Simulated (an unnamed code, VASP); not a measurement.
# Ga26SbN27 (Sb_Ga) in two plane-wave programs

Wanted: the spread between two codes on one cell, functional and k mesh. Of the first pair: The structure shown is the start of the unnamed-code relaxation below; VASP solves that cell, so the two are compared at the walk's first step.

Method: plane waves, with VASP 6.6.1 beside it; r2SCAN, in the unnamed code.

## Step 1: Starting point

The cell holds 54 atoms: 26 Ga, 27 N and 1 Sb. Cell: a = 9.542 Å, b = 9.542 Å, c = 9.542 Å, α = 60.0°, β = 60.0°, γ = 60.0°. It derives from GaN (GaN (F-43m)). Nearest the centre at fractional (0.333, 0.667, 0.667): Sb54 at 0.05 Å, N44 at 1.90 Å, N41 at 1.90 Å, N43 at 1.93 Å, N35 at 1.99 Å, Ga23 at 3.14 Å, Ga7 at 3.15 Å, Ga26 at 3.16 Å. The cell carries charge +2.

Coordinates:

```cif
data_structure
_symmetry_space_group_name_H-M 'P 1'
_symmetry_Int_Tables_number 1
_cell_length_a 9.5421
_cell_length_b 9.5421
_cell_length_c 9.5421
_cell_angle_alpha 60.000
_cell_angle_beta 60.000
_cell_angle_gamma 60.000
_cell_volume 614.35
loop_
_atom_site_label
_atom_site_type_symbol
_atom_site_fract_x
_atom_site_fract_y
_atom_site_fract_z
_atom_site_occupancy
Ga1 Ga 0.00099 0.99370 0.00287 1
Ga2 Ga 0.99880 0.00115 0.32825 1
Ga3 Ga 0.00400 0.00326 0.66207 1
Ga4 Ga 0.00540 0.33265 0.00030 1
Ga5 Ga 0.00531 0.33293 0.32819 1
Ga6 Ga 0.00540 0.33165 0.66198 1
Ga7 Ga 0.00059 0.66724 0.99424 1
Ga8 Ga 0.99777 0.66252 0.33403 1
Ga9 Ga 0.99720 0.66630 0.66368 1
Ga10 Ga 0.32992 0.00049 0.00586 1
Ga11 Ga 0.33743 0.00263 0.32790 1
Ga12 Ga 0.33003 0.00081 0.66343 1
Ga13 Ga 0.32825 0.33391 0.00530 1
Ga14 Ga 0.33670 0.32757 0.33647 1
Ga15 Ga 0.32733 0.33503 0.66698 1
Ga16 Ga 0.33651 0.66375 0.00413 1
Ga17 Ga 0.32951 0.66360 0.33489 1
Ga18 Ga 0.66423 0.00197 0.00498 1
Ga19 Ga 0.66797 0.00510 0.33194 1
Ga20 Ga 0.66699 0.00178 0.67059 1
Ga21 Ga 0.66695 0.33267 0.99498 1
Ga22 Ga 0.66848 0.32696 0.33507 1
Ga23 Ga 0.66314 0.33784 0.66947 1
Ga24 Ga 0.66497 0.66662 0.00590 1
Ga25 Ga 0.67214 0.66301 0.33019 1
Ga26 Ga 0.66726 0.66424 0.66273 1
N27 N 0.08520 0.07912 0.08844 1
N28 N 0.08420 0.08719 0.41055 1
N29 N 0.08494 0.07700 0.75307 1
N30 N 0.07775 0.41628 0.08463 1
N31 N 0.08491 0.42154 0.41543 1
N32 N 0.07973 0.42258 0.75030 1
N33 N 0.07802 0.75472 0.08219 1
N34 N 0.08673 0.74385 0.41709 1
N35 N 0.07804 0.75104 0.75502 1
N36 N 0.41888 0.08272 0.07762 1
N37 N 0.41874 0.08301 0.42074 1
N38 N 0.42046 0.08088 0.74523 1
N39 N 0.41878 0.41116 0.08771 1
N40 N 0.42231 0.41701 0.41209 1
N41 N 0.41436 0.42225 0.75091 1
N42 N 0.41589 0.74435 0.08749 1
N43 N 0.41032 0.75142 0.41867 1
N44 N 0.41300 0.74714 0.75082 1
N45 N 0.74812 0.08431 0.07878 1
N46 N 0.74611 0.08935 0.41642 1
N47 N 0.75466 0.08464 0.74964 1
N48 N 0.74994 0.41434 0.08936 1
N49 N 0.75354 0.41863 0.41734 1
N50 N 0.74938 0.42282 0.74804 1
N51 N 0.74973 0.75503 0.07793 1
N52 N 0.74794 0.75260 0.42107 1
N53 N 0.74609 0.75550 0.75122 1
Sb54 Sb 0.33294 0.66093 0.67095 1
```

## Step 2: unnamed code: relaxation, r2SCAN

The unnamed code runs on its PAW soft_1 files.

The two programs are compared at the cell with which this relaxation starts, whose forces are those of its first step.

File input.yaml:

```yaml
crystal:
  lattice:
    - [0.0, 6.74729083, 6.74729083]
    - [6.74729083, 0.0, 6.74729083]
    - [6.74729083, 6.74729083, 0.0]
  atoms:
    - { symbol: Ga, position: [0.0, 0.0, 0.0] }
    - { symbol: "N", position: [0.08333333, 0.08333333, 0.08333333] }
    - { symbol: Ga, position: [0.0, 0.0, 0.33333333] }
    - { symbol: "N", position: [0.08333333, 0.08333333, 0.41666667] }
    - { symbol: Ga, position: [0.0, 0.0, 0.66666667] }
    - { symbol: "N", position: [0.08333333, 0.08333333, 0.75] }
    - { symbol: Ga, position: [0.0, 0.33333333, 0.0] }
    - { symbol: "N", position: [0.08333333, 0.41666667, 0.08333333] }
    - { symbol: Ga, position: [0.0, 0.33333333, 0.33333333] }
    - { symbol: "N", position: [0.08333333, 0.41666667, 0.41666667] }
    - { symbol: Ga, position: [0.0, 0.33333333, 0.66666667] }
    - { symbol: "N", position: [0.08333333, 0.41666667, 0.75] }
    - { symbol: Ga, position: [0.0, 0.66666667, 0.0] }
    - { symbol: "N", position: [0.08333333, 0.75, 0.08333333] }
    - { symbol: Ga, position: [0.0, 0.66666667, 0.33333333] }
    - { symbol: "N", position: [0.08333333, 0.75, 0.41666667] }
    - { symbol: Ga, position: [0.0, 0.66666667, 0.66666667] }
    - { symbol: "N", position: [0.08333333, 0.75, 0.75] }
    - { symbol: Ga, position: [0.33333333, 0.0, 0.0] }
    - { symbol: "N", position: [0.41666667, 0.08333333, 0.08333333] }
    - { symbol: Ga, position: [0.33333333, 0.0, 0.33333333] }
    - { symbol: "N", position: [0.41666667, 0.08333333, 0.41666667] }
    - { symbol: Ga, position: [0.33333333, 0.0, 0.66666667] }
    - { symbol: "N", position: [0.41666667, 0.08333333, 0.75] }
    - { symbol: Ga, position: [0.33333333, 0.33333333, 0.0] }
    - { symbol: "N", position: [0.41666667, 0.41666667, 0.08333333] }
    - { symbol: Ga, position: [0.33333333, 0.33333333, 0.33333333] }
    - { symbol: "N", position: [0.41666667, 0.41666667, 0.41666667] }
    - { symbol: Ga, position: [0.33333333, 0.33333333, 0.66666667] }
    - { symbol: "N", position: [0.41666667, 0.41666667, 0.75] }
    - { symbol: Ga, position: [0.33333333, 0.66666667, 0.0] }
    - { symbol: "N", position: [0.41666667, 0.75, 0.08333333] }
    - { symbol: Ga, position: [0.33333333, 0.66666667, 0.33333333] }
    - { symbol: "N", position: [0.41666667, 0.75, 0.41666667] }
    - { symbol: Sb, position: [0.33333333, 0.66666667, 0.66666667] }
    - { symbol: "N", position: [0.41666667, 0.75, 0.75] }
    - { symbol: Ga, position: [0.66666667, 0.0, 0.0] }
    - { symbol: "N", position: [0.75, 0.08333333, 0.08333333] }
    - { symbol: Ga, position: [0.66666667, 0.0, 0.33333333] }
    - { symbol: "N", position: [0.75, 0.08333333, 0.41666667] }
    - { symbol: Ga, position: [0.66666667, 0.0, 0.66666667] }
    - { symbol: "N", position: [0.75, 0.08333333, 0.75] }
    - { symbol: Ga, position: [0.66666667, 0.33333333, 0.0] }
    - { symbol: "N", position: [0.75, 0.41666667, 0.08333333] }
    - { symbol: Ga, position: [0.66666667, 0.33333333, 0.33333333] }
    - { symbol: "N", position: [0.75, 0.41666667, 0.41666667] }
    - { symbol: Ga, position: [0.66666667, 0.33333333, 0.66666667] }
    - { symbol: "N", position: [0.75, 0.41666667, 0.75] }
    - { symbol: Ga, position: [0.66666667, 0.66666667, 0.0] }
    - { symbol: "N", position: [0.75, 0.75, 0.08333333] }
    - { symbol: Ga, position: [0.66666667, 0.66666667, 0.33333333] }
    - { symbol: "N", position: [0.75, 0.75, 0.41666667] }
    - { symbol: Ga, position: [0.66666667, 0.66666667, 0.66666667] }
    - { symbol: "N", position: [0.75, 0.75, 0.75] }
  host:
    repeats: [3, 3, 3]
    atoms:
      - { symbol: Ga, position: [0.0, 0.0, 0.0] }
      - { symbol: "N", position: [0.25, 0.25, 0.25] }
total_charge: 2
basis:
  ecutwfc: 500
  xc_grid: 2
hamiltonian:
  xc: r2scan
  pseudopotentials: { kind: paw, paw: { folder: soft_1 } }
kpoints:
  mp_grid: { grid: [2, 2, 2], shift: [0.5, 0.5, 0.5] }
scf:
  occupations: { method: fixed }
  max_iter: 100
output:
  forces: true
  charged_corrections:
    epsilon: 6.0
    static_epsilon: 10.56
    defect_position: [0.333333, 0.666667, 0.666667]
relax:
  f_tol: 0.02
  max_steps: 80
  random_displacement: { amplitude: 0.05, seed: 3484 }
checkpoint:
  write: "../qp2.relax.run"
  compress: false
  write_wavefunctions: true
  write_every: 100000
```

Command:

```sh
$ dft run input.yaml --threads 4 --pin off --max-ram 15073MiB --backend cpu --events-out ev --progress --plain --runs-dir out
```

Numbers of over 12 decimals in the logs are rounded to 6 here.

Output:

```text
Engine: dft, aarch64-unknown-linux-gnu
Pseudopotentials: kind: paw
Pseudopotential: Ga, paw, valence charge 13, recommended cutoff 500 eV (meta_gga), soft_1/Ga.paw
Pseudopotential: N, paw, valence charge 5, recommended cutoff 500 eV (meta_gga), soft_1/N.paw
Pseudopotential: Sb, paw, valence charge 15, recommended cutoff 500 eV (meta_gga), soft_1/Sb.paw
Functional definition: r2SCAN
  parameter k0 = 0.174
  parameter k1 = 0.065
  parameter a1 = 4.9479
  exchange = r2scan_x(k0 = k0, k1 = k1, a1 = a1)
  correlation = r2scan_c
Crystal: 54 atoms, lattice volume = 614.353 Å³
Basis set: ecut = 500 eV, 15593 PW (Γ), exchange–correlation on 144×144×144 points (8 copies of the dense FFT grid, shifted against one another)
Bands: 297, of which v1, the nominal top of the filled ones, is band 243 counted from 1 (242 counted from 0)
Symmetry: 1 space group operations
k-points: 4 of 8 (time reversal used)
Non-local potential: Ga, projectors of the file, l = 0: 2, l = 1: 2, l = 2: 3, l = 3: 1
Non-local potential: N, projectors of the file, l = 0: 2, l = 1: 2, l = 2: 1
Non-local potential: Sb, projectors of the file, l = 0: 2, l = 1: 2, l = 2: 2, l = 3: 1
PAW form: soft (Blöchl's): semilocal exchange-correlation on the pseudo side does not see the compensation charge
PAW frozen core: Ga, regenerated for the run's functional (the file was generated under x = pbe(κ = 0.804, μ = 0.219515), c = pbe(β = 0.066725))
PAW frozen core: N, regenerated for the run's functional (the file was generated under x = pbe(κ = 0.804, μ = 0.219515), c = pbe(β = 0.066725))
PAW frozen core: Sb, regenerated for the run's functional (the file was generated under x = pbe(κ = 0.804, μ = 0.219515), c = pbe(β = 0.066725))
PAW one-centre angular grid: Ga, 590 points (default); XC on 160 Gauss nodes
PAW one-centre angular grid: N, 302 points (default); XC on 160 Gauss nodes
PAW one-centre angular grid: Sb, 590 points (default); XC on 160 Gauss nodes
Initial density: superposition of atomic densities (chi_scale 0.1, normalization cell, long waves kept (reshape's long-wave potential 0.08 eV rms))
Initial wavefunctions: pseudopotential atomic-orbital guess
Functional: x = r2scan, c = r2scan; τ floored in thin density (d = 2e-4 eV/Å³)
SCF iter   1: F=—  HF=-115508.495018 eV  |F-HF|=—  |Δ(HF+E_count)|=         —  Δρ=1.29e-1  dr2=8.21e1  dr2_τ=7.85e0  ethr=3.10e-3  ⟨swp⟩=5.0  Hψ=3978  notcnv=0  defer=203
preconditioner: auto → Resta (q_TF=auto, 2.624 Å⁻¹)  ε∞=4.2  [insulator: Δε(μ)=3.364 eV  Ē_g=18.445 eV  n_scr=168 (ndim 8)  ℏωp=33.0 eV  f_vac=0.000  ε∞_Penn≈4.2]
SCF iter   2: F=—  HF=-115488.791431 eV  |F-HF|=—  |Δ(HF+E_count)|=    1.97e1  Δρ=5.54e-2  dr2=1.17e1  dr2_τ=1.09e0  ethr=3.10e-3  ⟨swp⟩=3.0  Hψ=2286  notcnv=0  defer=203
SCF iter   3: F=—  HF=-115488.708799 eV  |F-HF|=—  |Δ(HF+E_count)|=   8.26e-2  Δρ=1.87e-2  dr2=1.82e0  dr2_τ=1.17e-1  ethr=2.42e-3  ⟨swp⟩=2.8  Hψ=1321  notcnv=0  defer=205
SCF iter   4: F=—  HF=-115488.546407 eV  |F-HF|=—  |Δ(HF+E_count)|=   1.62e-1  Δρ=4.93e-3  dr2=8.44e-2  dr2_τ=3.47e-3  ethr=3.74e-4  ⟨swp⟩=4.0  Hψ=1986  notcnv=0  defer=208
SCF iter   5: F=—  HF=-115488.604136 eV  |F-HF|=—  |Δ(HF+E_count)|=   5.77e-2  Δρ=1.81e-3  dr2=2.00e-2  dr2_τ=2.44e-3  ethr=1.74e-5  ⟨swp⟩=3.0  Hψ=2264  notcnv=0  defer=208
SCF iter   6: F=—  HF=-115488.593397 eV  |F-HF|=—  |Δ(HF+E_count)|=   1.07e-2  Δρ=4.52e-4  dr2=1.46e-3  dr2_τ=7.21e-5  ethr=4.11e-6  ⟨swp⟩=3.0  Hψ=1959  notcnv=0  defer=208
SCF iter   7: F=—  HF=-115488.593741 eV  |F-HF|=—  |Δ(HF+E_count)|=   3.44e-4  Δρ=1.95e-4  dr2=2.13e-4  dr2_τ=2.94e-5  ethr=3.00e-7  ⟨swp⟩=2.0  Hψ=1972  notcnv=0  defer=208
SCF iter   8: F=—  HF=-115488.593752 eV  |F-HF|=—  |Δ(HF+E_count)|=   1.05e-5  Δρ=6.63e-5  dr2=2.52e-5  dr2_τ=1.61e-6  ethr=4.39e-8  ⟨swp⟩=2.0  Hψ=1946  notcnv=0  defer=208
SCF iter   9: F=-115488.593755 eV  HF=-115488.593757 eV  |F-HF|=1.45e-6  |Δ(HF+E_count)|=   5.27e-6  Δρ=2.17e-5  dr2=3.02e-6  dr2_τ=2.48e-7  ethr=2.06e-9  ⟨swp⟩=4.0  Hψ=4038  notcnv=0
SCF 1 converged in 9 iterations: F = -115488.593755 eV  dr2 = 3.02e-6
  greatest PAW one-centre occupation: 0.996 electrons in one spin orbital (limit 2), on the Sb atom at site 34 (counted from 0), in its partial waves of l = 2
relax step   1: F+E_penalty+E_count = -115488.59375543 eV  Δ(F+E_penalty+E_count) = +0.000e0 eV  max|allowed force component| = 2.655e0 eV/Å  Δτ_max = 0.0000 Å  (9 SCF iters, dr2 threshold 1.00e-5 eV, accepted)
Initial density: handed on by an earlier stage of this run
Initial wavefunctions: those handed on with the density
iter 1 solved again at ethr=1.19e-4 eV; its pass at ethr=3.10e-3 eV (dr2=5.79e-1 eV) is discarded
SCF iter   1: F=—  HF=-115489.790457 eV  |F-HF|=—  |Δ(HF+E_count)|=         —  Δρ=1.52e-2  dr2=5.79e-1  dr2_τ=1.07e0  ethr=1.19e-4  ⟨swp⟩=1.0  Hψ=4422  notcnv=0  defer=203
[...]
k-point 3: bands = [... 239 lower, 9.0108, 9.2031, 9.3408, 9.4686, 12.7046, 13.5682, 13.8140, 14.2471, ... 50 higher]
--- Relaxed structure (4 steps of the walk, 4 accepted, 0 SCFs on fresh bases) ---
  F+E_penalty+E_count = -115490.41014895 eV   max|allowed force component| = 1.263e-2 eV/Å
  atoms:
    - { symbol: Ga, position: [-0.00100368, 0.000895731, 0.00101715] }
    - { symbol: N, position: [0.083264, 0.083325, 0.083450] }
    - { symbol: Ga, position: [-0.00109605, 0.000934155, 0.332575] }
    - { symbol: N, position: [0.083207, 0.083004, 0.416750] }
    - { symbol: Ga, position: [-0.00410722, 0.0085638, 0.664462] }
    - { symbol: N, position: [0.083222, 0.082979, 0.750460] }
    - { symbol: Ga, position: [-0.000979315, 0.332458, 0.000964939] }
    - { symbol: N, position: [0.083170, 0.416695, 0.083099] }
    - { symbol: Ga, position: [-8.873563285466401e-6, 0.333440, 0.333512] }
    - { symbol: N, position: [0.083264, 0.416666, 0.416733] }
    - { symbol: Ga, position: [2.296427450193539e-5, 0.333421, 0.666456] }
    - { symbol: N, position: [0.083193, 0.416679, 0.750457] }
    - { symbol: Ga, position: [-0.00411778, 0.664447, 0.00855537] }
    - { symbol: N, position: [0.083228, 0.750347, 0.083085] }
    - { symbol: Ga, position: [2.42465514842527e-5, 0.666321, 0.333514] }
    - { symbol: N, position: [0.083205, 0.750389, 0.416721] }
    - { symbol: Ga, position: [-0.00413985, 0.664431, 0.664445] }
    - { symbol: N, position: [0.077499, 0.751892, 0.751995] }
    - { symbol: Ga, position: [0.331701, 0.000493095, 0.000668641] }
    - { symbol: N, position: [0.417339, 0.082599, 0.082618] }
    - { symbol: Ga, position: [0.330969, 0.00854498, 0.329386] }
    - { symbol: N, position: [0.416908, 0.082997, 0.416748] }
    - { symbol: Ga, position: [0.330955, 0.00857547, 0.664478] }
    - { symbol: N, position: [0.417291, 0.082553, 0.750932] }
    - { symbol: Ga, position: [0.330928, 0.329377, 0.00859858] }
    - { symbol: N, position: [0.416969, 0.416670, 0.083051] }
    - { symbol: Ga, position: [0.332968, 0.333418, 0.333466] }
    - { symbol: N, position: [0.416907, 0.416659, 0.416739] }
    - { symbol: Ga, position: [0.330949, 0.329340, 0.664476] }
    - { symbol: N, position: [0.418451, 0.410976, 0.751994] }
    - { symbol: Ga, position: [0.330984, 0.664424, 0.00863094] }
    - { symbol: N, position: [0.417334, 0.750794, 0.082696] }
    - { symbol: Ga, position: [0.330964, 0.664384, 0.329452] }
    - { symbol: N, position: [0.418446, 0.751896, 0.411084] }
    - { symbol: Sb, position: [0.333225, 0.666677, 0.666791] }
    - { symbol: N, position: [0.418480, 0.751938, 0.751994] }
    - { symbol: Ga, position: [0.667086, 0.000523999, 0.000575946] }
    - { symbol: N, position: [0.749868, 0.083321, 0.083420] }
    - { symbol: Ga, position: [0.667429, 0.000919104, 0.332529] }
    - { symbol: N, position: [0.749786, 0.083352, 0.416893] }
    - { symbol: Ga, position: [0.667005, 0.00053363, 0.665309] }
    - { symbol: N, position: [0.749101, 0.082574, 0.750898] }
    - { symbol: Ga, position: [0.667502, 0.332449, 0.000966105] }
    - { symbol: N, position: [0.749880, 0.416784, 0.083395] }
    - { symbol: Ga, position: [0.667434, 0.332473, 0.332520] }
    - { symbol: N, position: [0.749544, 0.416632, 0.416802] }
    - { symbol: Ga, position: [0.675055, 0.329350, 0.664564] }
    - { symbol: N, position: [0.749573, 0.416673, 0.750452] }
    - { symbol: Ga, position: [0.667044, 0.665229, 0.00061025] }
    - { symbol: N, position: [0.749105, 0.750813, 0.082652] }
    - { symbol: Ga, position: [0.675158, 0.664359, 0.329422] }
    - { symbol: N, position: [0.749578, 0.750385, 0.416740] }
    - { symbol: Ga, position: [0.675104, 0.664419, 0.664492] }
    - { symbol: N, position: [0.749113, 0.750796, 0.750892] }
```

Elapsed: 3.7 min, on 4 threads of Arm Neoverse V2, shared host; peak memory 5.2 GiB.

[end of part 1 of 2]

[Lines on the potential files, build, host, timing and source positions are cut from VASP's logs without a mark.]

[Logs are printed without paths, hosts, clocks, repeated set-up lines and the standing remarks that a program may print on its own settings, such as how far it seeks lower states.]

[Hosts, paths, dates, database ids (printed as entryN), source tags and the programs' standing remarks are cut or masked in the printed files.]

[VASP runs that did not converge can be left out without a line of their own.]
